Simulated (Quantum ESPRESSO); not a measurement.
CuO: zone-centre phonons under several settings

```
Cu O
1.0
     2.55255    0.00000    0.00000
     0.00000    2.55255    0.00000
     0.00000    0.00000    2.55255
Cu O
1 1
Direct
  0.00000 0.00000 0.00000
  0.50000 0.50000 0.50000
```

Measurements of this composition are mostly on another form, of space group No. 15.

All runs used Quantum ESPRESSO 7.5; potentials unnamed-code NC SR PBE; k mesh 7 × 7 × 7; relaxed cell; no spin polarisation; cutoff 1252 eV; occupations cold, width 0.2 eV.

```tsv
level	volume (Å³/atom)	pressure (GPa)	lowest optical mode without the field (cm⁻¹)
PBE	9.10	0.7	136
WC	8.69	0.2	167
RPBE	9.39	1.3	117
revPBE	?	1.1	?
```

Question: What stands in the row left open?

Answer: Volume 9.31 Å³/atom; lowest optical mode without the field 122 cm⁻¹.

Caveats: the mesh is thin for the phonons of a metal; an odd number of electrons without spin polarisation forces a metal; a magnetic or distorted state may lie lower; the run has no spin polarisation; the potentials were made for another functional, which shifts forces and pressure (some runs).

For the row left open. Caveat: the k mesh is coarse; the mesh is thin for the phonons of a metal; the potentials were made for another functional, which shifts forces and pressure; an odd number of electrons without spin polarisation forces a metal; a magnetic or distorted state may lie lower; the run has no spin polarisation.

Wall times: PBE phonon run, 5.2 min; WC phonon run, 5.6 min; RPBE phonon run, 6 min; revPBE phonon run, 6.1 min. They ran on one thread of AMD EPYC (Zen 3). Each time covers all that its run computed. The hosts were shared, so the times are rough.
